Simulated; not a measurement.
This In2GaN3 structure is the end of a relaxation. The cell was found from a structure generator's guess, not taken from experiment.

Method: DFT PBE, scalar-relativistic, plane waves, PAW. Cutoff 420 eV, Γ-centred mesh, Gaussian smearing, no spin polarisation.

```
CELL_PARAMETERS angstrom
3.22760 0.00000 0.00000
-1.61380 2.79519 0.00000
0.00000 0.00000 7.93231
ATOMIC_POSITIONS crystal
In 0.33333 0.66667 0.17406
In 0.66667 0.33333 0.82594
Ga 0.00000 0.00000 0.50000
N 0.33333 0.66667 0.64815
N 0.66667 0.33333 0.35185
N 0.00000 0.00000 0.00000
```

The zero of energy is the elements' standard structures at the same level (N₂ as a molecule); no fitted shifts are applied.

Task: Find its symmetry and describe it.

Result: P-3m1 (No. 164), with In and Ga ordered on rock salt sites. Conventional cell: a = 3.228 Å, c = 7.932 Å. In has 6 N at 2.32–2.34 Å; around Ga lie 6 N at 2.20 Å; around N on a site of symmetry 3m lie 3 Ga at 2.20 Å and 3 In at 2.34 Å; around N on a site of symmetry -3m lie 6 In at 2.32 Å.

Task: How far does it lie from the elements in energy?

Result: +0.287 eV/atom. It can't be a ground state, since the elements alone are lower.

Task: Is it a metal?

Result: No, the gap on the 12×12×6 mesh is 0.23 eV.

The last run used a 12×12×6 mesh (in the run's order of axes) for its 6-atom cell and Gaussian smearing of 0.01 eV. Kohn–Sham gaps at this level usually fall short of measured ones. Small gaps are read on the mesh alone, and bands can cross between its points. A structure relaxed within its symmetry needn't be a true minimum. Another cell of In2GaN3 relaxed alike, in I-4m2, lies 0.31 eV/atom lower, so this cell isn't the stable form at this level.

Wall times with 6 atoms in the input, where recorded: PBE single point (2 runs), 5.4 to 21 s each; PBE cell relaxation (3 runs), 42 s to 15 min each. They ran on one thread of AMD EPYC 7571. Launch command: `dft run input.yaml --threads 1 --pin off --max-ram 2560MiB --backend cpu --events-out ev --progress --plain --runs-dir out`. The times give a sense of scale, and aren't a controlled comparison. The hosts were shared, and the program was a development build.
